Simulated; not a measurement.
BeGeSb₂ as one 4-atom ordering (P3m1) on the wurtzite lattice, relaxed with r2SCAN. Space group P3m1 (No. 156), trigonal; a = 4.140 Å, c = 6.860 Å in the conventional setting, 25.46 Å³ an atom. Be is surrounded by 4 Sb at 2.44–2.53 Å; Ge is surrounded by 4 Sb at 2.63–2.67 Å; Sb is surrounded by 1 Be at 2.53 Å and 3 Ge at 2.67 Å; Sb is surrounded by 3 Be at 2.44 Å and 1 Ge at 2.63 Å.

```cif
data_structure
_symmetry_space_group_name_H-M 'P3m1'
_symmetry_Int_Tables_number 156
_cell_length_a 4.1403
_cell_length_b 4.1403
_cell_length_c 6.8600
_cell_angle_alpha 90.000
_cell_angle_beta 90.000
_cell_angle_gamma 120.000
_cell_volume 101.84
loop_
_atom_site_label
_atom_site_type_symbol
_atom_site_symmetry_multiplicity
_atom_site_Wyckoff_symbol
_atom_site_fract_x
_atom_site_fract_y
_atom_site_fract_z
_atom_site_occupancy
Be1 Be 1 b 0.33333 0.66667 0.97755 1
Ge1 Ge 1 c 0.66667 0.33333 0.52153 1
Sb1 Sb 1 b 0.33333 0.66667 0.34658 1
Sb2 Sb 1 c 0.66667 0.33333 0.90433 1
```

The questions ask for values computed with an electronic-structure code on this geometry. Non-magnetic throughout. Whether this structure exists isn't addressed.

Given (12×12×4 mesh): r2SCAN gives no gap: the lowest nominally empty band dips 0.37 eV below the top of the last filled one (its bottom at k = (0, 1/3, 1/4), the top at Γ), so the cell is a metal or semimetal at this level.

Problem. Estimate the gap with LDA on 12×12×4.

Solution. LDA gives no gap: the lowest nominally empty band dips 0.56 eV below the top of the last filled one (its bottom at k = (0, 1/3, 1/4), the top at Γ), so the cell is a metal or semimetal at this level.

Problem. How does the gap change from r2SCAN to PBE (12×12×4)?

Solution. With PBE the bands overlap by 0.49 eV (counted from 1, band 23 peaks at Γ and band 24 bottoms out at k = (0, 1/3, 1/4)): no gap.

Problem. What does PBE+SOC give for the gap (12×12×4 mesh)?

Solution. PBE+SOC gives no gap: the lowest nominally empty band dips 0.37 eV below the top of the last filled one (its bottom at k = (0, 1/3, 1/4), the top at Γ–A (0.50 of the way from Γ)), so the cell is a metal or semimetal at this level. Spin-orbit coupling itself accounts for +0.12 eV.

Problem. Roughly how does the cost of the PBE+SOC run (12×12×4) compare with r2SCAN's (12×12×4)?

Solution. About 2.2 times as much (3 core-minutes against 90 core-seconds, on 2 threads of Intel(R) Xeon(R) Processor @ 2.50GHz (Skylake/Cascade Lake), on a shared host).

Problem. What do these levels agree on?

Solution. No level opens a gap, but no hybrid is among them, and semilocal functionals can close a real gap.

Only the levels marked +SOC include spin-orbit coupling.

Where an edge lies off the special points, it is a point of the mesh or the k point where a search put PBE's edge or least direct gap, reused for the other functionals, whose own edges may lie a little apart; PBE's own value is read along its path and can be a few hundredths of an eV high.

Coordinates of k points refer to the reciprocal vectors of the primitive cell of the runs.
